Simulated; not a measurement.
Below is a relaxed structure of Sc5S. The cell was found from a structure generator's guess, not taken from experiment.

The calculation used an electronic-structure code, DFT PBE, scalar-relativistic, plane waves, PAW. Cutoff 420 eV, Γ-centred mesh, Gaussian smearing, no spin polarisation.

```xyz
6
Lattice="3.3138 0.0000 0.0000 0.0000 3.3138 0.0000 0.0000 0.0000 12.0255" Properties=species:S:1:pos:R:3 pbc="T T T"
Sc    1.6569    1.6569    3.7028
Sc    1.6569    1.6569    8.3227
Sc    0.0000    0.0000    1.5271
Sc    0.0000    0.0000   10.4984
Sc    0.0000    0.0000    6.0127
S     1.6569    1.6569    0.0000
```

Energies over the elements count from the elements' standard structures at the same level, with no fitted energy shifts.

Q: Find its symmetry and describe it.

A: P4/mmm (No. 123). Conventional cell: a = 3.314 Å, c = 12.025 Å. Sc on a site of symmetry 4mm is surrounded by 12 Sc at 3.20–3.31 Å and 1 S at 3.70 Å; Sc on a second site of symmetry 4mm is surrounded by 4 S at 2.80 Å and 9 Sc at 3.05–3.31 Å; Sc on a site of symmetry 4/mmm has 12 Sc at 3.29–3.31 Å; S is surrounded by 8 Sc at 2.80 Å, 4 S at 3.31 Å and 2 Sc at 3.70 Å.

Q: How far does it lie from the elements in energy?

A: −0.45 eV/atom.

Q: Is it a metal?

A: Yes, bands cross the Fermi level on the 10×10×4 mesh.

Q: From what recipe could a structure generator have reached it?

A: One such recipe: species swapped into a database cell of Hf5Pb (P4/mmm, No. 123). Other recipes can lead to the same cell.

The last run used a 10×10×4 mesh (in the run's order of axes) for its 6-atom cell and Gaussian smearing of 0.10 eV. The reference form of S is held partly by dispersion forces, which this level lacks. A structure relaxed within its symmetry needn't be a true minimum. Another cell of the same search, in P-3m1, lies 118 meV/atom lower, so this cell isn't the stable form at this level.

Wall time of the runs with 6 atoms in the input, where recorded: PBE single point, 27 s; PBE cell relaxation (3 runs), 26 to 78 s each. They ran on one thread of Intel Xeon Platinum 8488C (Sapphire Rapids). Launch command: `dft run input.yaml --threads 1 --pin off --max-ram 2560MiB --backend cpu --events-out ev --progress --plain --runs-dir out`. Each time covers all that its run computed. The hosts were shared, and the program was a development build.
